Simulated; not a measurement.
The cell below belongs to a search over invented structures; it isn't taken from experiment.

Input and command of a plane-wave DFT calculation:

```yaml
crystal:
  lattice:
    - [11.1296465819, -2.0340109713, 0.0552588267]
    - [11.1296465819, 2.0340109713, 0.0552588267]
    - [-0.0768309773, 0.0, 4.5131282612]
  atoms:
    - { symbol: Sr, position: [0.910654185, 0.910654185, 0.2472935265] }
    - { symbol: Sr, position: [0.6976094101, 0.6976094101, 0.1787755491] }
    - { symbol: Sr, position: [0.089345815, 0.089345815, 0.7527064735] }
    - { symbol: Sr, position: [0.3023905899, 0.3023905899, 0.8212244509] }
    - { symbol: Al, position: [0.4668988456, 0.4668988456, 0.7489992844] }
    - { symbol: Al, position: [0.5331011544, 0.5331011544, 0.2510007156] }
    - { symbol: O, position: [0.8042338339, 0.8042338339, 0.1188179918] }
    - { symbol: O, position: [0.1957661661, 0.1957661661, 0.8811820082] }
basis:
  ecutwfc: 420
kpoints:
  mp_grid: { grid: [8, 8, 8] }
hamiltonian:
  xc: pbe
scf:
  occupations: { method: gaussian, width: 0.1 }
output:
  forces: true
  stress: true
  eigenvalues: true
relax:
  adjacent_minimum: "off"
  f_tol: 0.01
  max_steps: 30
  cell: { stress_tol: 0.1, fix: [volume] }
```

```bash
dft run input.yaml --threads 1 --pin off --max-ram 2560MiB --backend cpu --events-out ev --progress --plain --runs-dir out
```

Processor: AMD EPYC 9R45 96-Core Processor (Zen 5), 1 thread, on a host shared with other jobs.

Question: How long does it run, and how much memory does it take?

Answer: About 2.8 min, peak memory 1 GiB. It solves 37 bands at 150 k points (after reduction by symmetry) with about 4011 plane waves, in 65 SCF iterations over 8 ionic steps.
